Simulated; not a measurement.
An unnamed-code input:

```yaml
crystal:
  lattice:
    - [0.0, 1.7858176506, 1.7858176506]
    - [1.7858176506, 0.0, 1.7858176506]
    - [1.7858176506, 1.7858176506, 0.0]
  atoms:
    - { symbol: C, position: [0.5, 0.5, 0.5] }
    - { symbol: C, position: [0.75, 0.75, 0.75] }
hamiltonian:
  xc: hse06
  pseudopotentials:
    kind: paw
    paw:
      C: "pseudopotentials/C.paw"
basis:
  ecutwfc: 420
  fft_grid_basis: typed
kpoints:
  mp_grid: { grid: [8, 8, 8], shift: [0, 0, 0] }
magnetization:
  spin_polarized: false
scf:
  occupations: { method: fermi_dirac, width: 0.1 }
```

Output

```
Engine: dft, aarch64-unknown-linux-gnu
Pseudopotentials: kind: paw
Pseudopotential: C, paw, valence charge 4, recommended cutoff 420 eV (normal) 
Functional definition: HSE06
  parameter a = 0.25
  parameter omega = 0.11/bohr
  exchange = pbe_x - a*pbe_x_sr(omega) + a*exact_x_sr(omega)
  correlation = pbe_c
Crystal: 2 atoms, lattice volume = 11.390 Å³
Basis set: ecut = 420 eV, 229 PW (Γ)
Bands: 8, of which v1, the nominal top of the filled ones, is band 4 counted from 1 (3 counted from 0)
Symmetry: 48 space group operations
Space group: Fd-3m (ITA 227), of the structure as read, at distance tolerance 2.2e-5 Å
k-points: 29 of 512
Non-local potential: C, projectors of the file, l = 0: 2, l = 1: 2, l = 2: 1
PAW form: soft (Blöchl's): semilocal exchange-correlation on the pseudo side does not see the compensation charge
PAW frozen core: C, regenerated for the run's functional, and the local potential with it (the file was generated under x = pbe(κ = 0.804, μ = 0.2195149727645171), c = pbe(β = 0.06672455060314922))
PAW one-centre angular grid: C, 110 points (default); XC on 64 Gauss nodes
Initial density: superposition of atomic densities (neutral atoms: chi_scale 0, normalization atom), corrected by the library's trained network
Initial wavefunctions: pseudopotential atomic-orbital guess
Functional: x = pbe(κ = 0.804, μ = 0.2195149727645171), c = pbe(β = 0.06672455060314922), warm-up for x = pbe(κ = 0.804, μ = 0.2195149727645171) + 0.25 (exact − pbe) at short range (hse, ω = 0.20786987370883472 Å⁻¹), c = pbe(β = 0.06672455060314922); HSE06 as pw.x's `hse` composes it (authors' and Libxc's form: `xc: wpbeh`)
SCF iter   1: F=—  HF=-501.614871 eV  |F-HF|=—  |Δ(HF+E_count)|=         —  Δρ=1.72e-3  dr2=9.90e-5  ethr=1.77e-3  ⟨swp⟩=2.0  Hψ=1458  notcnv=0
SCF iter   2: F=-501.615050 eV  HF=-501.615002 eV  |F-HF|=4.84e-5  |Δ(HF+E_count)|=   1.31e-4  Δρ=8.37e-4  dr2=1.90e-5  ethr=1.24e-6  ⟨swp⟩=2.1  Hψ=351  notcnv=0
SCF 1 stopped early in 2 iterations: F = -501.615050 eV  dr2 = 1.90e-5
Initial density: handed on by an earlier stage of this run
Initial wavefunctions: those handed on with the density
Functional: x = pbe(κ = 0.804, μ = 0.2195149727645171) + 0.25 (exact − pbe) at short range (hse, ω = 0.20786987370883472 Å⁻¹), c = pbe(β = 0.06672455060314922); HSE06 as pw.x's `hse` composes it (authors' and Libxc's form: `xc: wpbeh`)
Exchange kernel: α = 0.2500, screened, ω = 0.2079 Å⁻¹, Wigner–Seitz truncation, v(0) = 1044.3352 eV·Å³, q-mesh 8×8×8, nearest image of the exchange supercell L = 20.20 Å, pair-density grid 12×12×12, without the augmentation charges, whose exchange is taken in its separable form by FFT convolution over the k-point mesh (sized by the pseudopotential files, 15×15×15 at the most), smooth part of the exact exchange by density-matrix convolution
Frozen-core exchange: fock
SCF iter   1: F=—  HF=-501.759769 eV  |F-HF|=—  |Δ(HF+E_count)|=         —  Δρ=9.97e-3  dr2=4.65e-3  ethr=2.37e-6  ⟨swp⟩=5.5  Hψ=1075  notcnv=0
SCF iter   2: F=—  HF=-501.757958 eV  |F-HF|=—  |Δ(HF+E_count)|=   1.81e-3  Δρ=4.23e-3  dr2=7.49e-4  ethr=2.37e-6  ⟨swp⟩=3.0  Hψ=464  notcnv=0
SCF iter   3: F=—  HF=-501.759468 eV  |F-HF|=—  |Δ(HF+E_count)|=   1.51e-3  Δρ=8.91e-4  dr2=2.69e-5  ethr=2.37e-6  ⟨swp⟩=3.0  Hψ=450  notcnv=0
iter 4 solved again at ethr=9.21e-9 eV; its pass at ethr=3.13e-7 eV (dr2=7.36e-7 eV) is discarded
SCF iter   4: F=—  HF=-501.759458 eV  |F-HF|=—  |Δ(HF+E_count)|=   9.91e-6  Δρ=1.46e-4  dr2=1.99e-6  ethr=9.21e-9  ⟨swp⟩=2.8  Hψ=899  notcnv=0
SCF iter   5: F=-501.759470 eV  HF=-501.759470 eV  |F-HF|=1.91e-7  |Δ(HF+E_count)|=   1.26e-5  Δρ=7.09e-5  dr2=3.58e-7  ethr=9.06e-9  ⟨swp⟩=3.0  Hψ=476  notcnv=0
SCF 2 stopped early in 5 iterations: F = -501.759470 eV  dr2 = 3.58e-7
hybrid outer 1: dexx = +2.018e-3 eV, tail = 9.55e-6 eV
Exchange kernel: α = 0.2500, screened, ω = 0.2079 Å⁻¹, Wigner–Seitz truncation, v(0) = 1044.3352 eV·Å³, q-mesh 8×8×8, nearest image of the exchange supercell L = 20.20 Å, pair-density grid 12×12×12, without the augmentation charges, whose exchange is taken in its separable form by FFT convolution over the k-point mesh (sized by the pseudopotential files, 15×15×15 at the most), smooth part of the exact exchange by density-matrix convolution
Frozen-core exchange: fock
SCF iter   1: F=—  HF=-501.759512 eV  |F-HF|=—  |Δ(HF+E_count)|=         —  Δρ=7.65e-5  dr2=3.37e-7  ethr=5.97e-7  ⟨swp⟩=3.0  Hψ=578  notcnv=0
iter 2 solved again at ethr=4.77e-11 eV; its pass at ethr=3.46e-9 eV (dr2=3.81e-9 eV) is discarded
SCF iter   2: F=-501.759512 eV  HF=-501.759512 eV  |F-HF|=4.79e-9  |Δ(HF+E_count)|=   8.54e-8  Δρ=1.53e-5  dr2=1.25e-8  ethr=4.77e-11  ⟨swp⟩=2.6  Hψ=910  notcnv=0
SCF 3 converged in 2 iterations: F = -501.759512 eV  dr2 = 1.25e-8
hybrid outer 2: dexx = +1.404e-7 eV, tail = 3.04e-8 eV, Δε = 2.89e-3 eV (about 1.66e-4 eV left of the loop's levels)
hybrid SCF converged: 2 outer / 7 inner (+2 warm-up), last move |dexx| = 1.40e-7 eV, tail = 3.04e-8 eV
Stability not checked: this state was not tested for a lower state beside it, because the functional holds exact exchange (a hybrid, or Hartree-Fock), whose exchange loop this test does not read (fock_operator; see scf.lower_state_search)
Free energy (F): -501.759512 eV
Frozen-core exchange: fock
Harris-Foulkes:  -501.759512 eV  (|F-HF|=4.79e-9)
Internal energy: -501.759512 eV  (E = F + TS)
E sigma→0 (E₀):  -501.759512 eV
Fermi energy:    15.226388 eV
--- Per-component energies (eV) ---
  E_band       = 22.452711
  E_kinetic    = 183.721247
  E_local      = -120.934091  (includes V_loc(G=0)·N_el)
  E_nonlocal   = 52.175023
  E_hartree    = 26.512660
  E_xc         = -78.859285
  E_vxc        = -96.891332  (∫ρ·V_xc dr)
  E_exx        = -18.274518  (= α·E_x^exact, valence–valence)
  E_paw        = -198.581683  (= ΣΔE_a)
  E_vpaw       = -12.094064  (= ΣTr[D̂ρ^β])
  E_aug_tail   = 0.000018  (compensation charges beyond the density's cutoff)
  E_ewald      = -347.484446
  E_core_change = -0.034436  (= ΣΔE_core)
  E_smearing   = -0.000000  (= −TS)
  E_closure    = -0.000000  (closes the sum)
  Σ components = -501.759512   (vs F -501.759512, Δ=-1.14e-13)
--- Band table (eV; the first three rows and the last of 29) ---
  k-point 0: bands = ["-10.8480", "12.6239", "12.6239", "12.6239", "19.5884", "19.5884"]
  k-point 1: bands = ["-10.3820", "10.0239", "11.9315", "11.9315", "20.5040", "20.5040"]
  k-point 2: bands = ["-8.9977", "5.4315", "10.7377", "10.7377", "21.9506", "21.9506"]
  k-point 28: bands = ["-0.5881", "-0.5881", "3.6250", "3.6250", "24.7626", "24.7626"]
  guard bands above this table: 2 of the run's 8 bands. The solve was not asked for them (output.publish_guard_bands: true or output.eigenvalues: true publishes all)
```

Launched by

```sh
dft run input.yaml --threads 4 --pin off --max-ram 8192MiB --backend cpu --events-out ev --progress --plain --runs-dir out
```

On 4 threads of Arm Neoverse V1 (shared host) this took about 1.6 s of wall time and 4.5 s of CPU time, with 0.5 GiB at the peak.
